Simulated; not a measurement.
Method: DFT PBE, scalar-relativistic, plane waves, PAW. Cutoff 420 eV, Γ-centred meshes of about 0.25 Å⁻¹ or finer for metals and 0.3 Å⁻¹ for insulators (2π included), Gaussian smearing. No spin polarisation.

Relaxed structures of HfSiW3, with energies over the first row. Coordination counts Hf or W atoms around Si (for each partner element, those within 1.25 times its shortest distance or 1.15 times the sum of covalent radii, where it is the nearest in units of that sum or under 1.3).

| # | form | sites | V (Å³/atom) | coordination | ΔE (meV/atom) |
| --- | --- | --- | --- | --- | --- |
| 1 | Cmmm | Hf 4i; Si 4j; W 2a, 4j, 4i, 2c | 16.5 | Si 10 | 0 |
| 2 | I4mm | Hf 2a; Si 2a; W 2a, 2a, 2a | 16.5 | Si 9 | 105 |

A further structure, relaxed alike:

```cif
data_structure
_symmetry_space_group_name_H-M 'I4mm'
_symmetry_Int_Tables_number 107
_cell_length_a 3.7748
_cell_length_b 3.7748
_cell_length_c 12.4293
_cell_angle_alpha 90.000
_cell_angle_beta 90.000
_cell_angle_gamma 90.000
_cell_volume 177.10
loop_
_atom_site_label
_atom_site_type_symbol
_atom_site_symmetry_multiplicity
_atom_site_Wyckoff_symbol
_atom_site_fract_x
_atom_site_fract_y
_atom_site_fract_z
_atom_site_occupancy
Hf1 Hf 2 a 0.50000 0.50000 0.10823 1
Si1 Si 2 a 0.00000 0.00000 0.18737 1
W1 W 4 b 0.50000 0.00000 0.33086 1
W2 W 2 a 0.50000 0.50000 0.48644 1
```

Question: Place it among the others.

Answer: It is the highest, 330 meV/atom above row 1, with space group I4mm (No. 107) and 17.7 Å³/atom. Counting Hf or W atoms around Si, this cell has Si 9 and row 1 has Si 10. Hf is surrounded by 4 Si at 2.84 Å, 4 W at 3.07 Å, 4 W at 3.35 Å and 4 Hf at 3.77 Å; Si is surrounded by 5 W at 2.50–2.60 Å and 4 Hf at 2.84 Å; W on a site of symmetry 2mm is surrounded by 2 Si at 2.60 Å, 6 W at 2.67–2.70 Å and 2 Hf at 3.35 Å; W on a site of symmetry 4mm has 1 Si at 2.50 Å, 4 W at 2.70 Å and 4 Hf at 3.07 Å.

Spin–orbit coupling, which can matter for Hf and W, is left out. Cells relaxed within their symmetry can be saddle points.

Cost: 3 of the runs behind this (PBE cell relaxation; inputs of 5 to 10 atoms) took 7.4 to 23 min of wall time each, on one thread of Intel Xeon at 2.5 GHz (Skylake/Cascade Lake). Launch command: `dft run input.yaml --threads 1 --pin off --max-ram 2560MiB --backend cpu --events-out ev --progress --plain --runs-dir out`. The hosts were shared with other jobs. The program was a development build.
